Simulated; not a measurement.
Na3P built on the BiF3 prototype, relaxed with r2SCAN: 5 runs in a PAW code, each a calculation of independent-particle optics. Space group Fm-3m (No. 225), cubic; a = 6.916 Å in the conventional setting, 20.68 Å³ an atom. Na is surrounded by 4 Na at 2.99 Å and 4 P at 2.99 Å; Na is surrounded by 8 Na at 2.99 Å and 6 P at 3.46 Å; P is surrounded by 14 Na at 2.99–3.46 Å. Spin-unpolarised throughout. Whether this structure exists isn't addressed.

```xyz
4
Lattice="0.0000 3.4581 3.4581 3.4581 0.0000 3.4581 3.4581 3.4581 0.0000" Properties=species:S:1:pos:R:3 pbc="T T T"
Na    1.7291    1.7291    1.7291
Na    5.1872    5.1872    5.1872
Na    3.4581    3.4581    3.4581
P     0.0000    0.0000    0.0000
```

On meshes this coarse, single peaks can be features of the mesh. No local fields, no excitons; the zone sum runs over the cells of the mesh, and ε∞ includes the bands left out of the spectrum. Up to four peaks are listed, those above 15 % of the tallest and inside the complete range; the four can differ from row to row. Rows marked drawn have settings drawn at random (some not listed).

```csv
functional,k mesh,broadening (eV),scissors (eV),range (eV),settings,direct gap on the mesh before scissors (eV),ε∞ xx,ε∞ yy,ε∞ zz,complete up to (eV),tallest peaks of mean ε₂ (eV)
PBE,6×6×6,0.1,0.00,0–12,chosen,0.69,9.07,9.07,9.07,12.0,2.90 4.35 5.85
r2SCAN,6×6×6,0.1,0.00,0–12,chosen,1.31,6.94,6.94,6.94,12.0,3.40 4.80 5.00 6.25
PBE,6×6×6,0.1,0.68 (to HSE06),0–12,chosen,0.69,7.53,7.53,7.53,12.0,3.55 5.00 6.50
PBEsol,4×4×4,0.4,0.60,0–15,drawn,0.64,7.96,7.96,7.96,15.0,3.50 5.10
LDA,6×6×6,0.03,0.60,0–6,drawn,0.52,8.30,8.30,8.30,6.0,3.40 4.80
```

Time and hardware: 5 timed runs behind this (inputs of 4 atoms) took 3.4 to 10 s of wall time each (median 6 s), on 4 threads of Arm Neoverse V1. Launch command: `dft run input.yaml --threads 4 --pin off --max-ram 3686MiB --backend cpu --events-out ev --progress --plain --runs-dir out`. The hosts were shared, so the times are rough. The program was a development build.
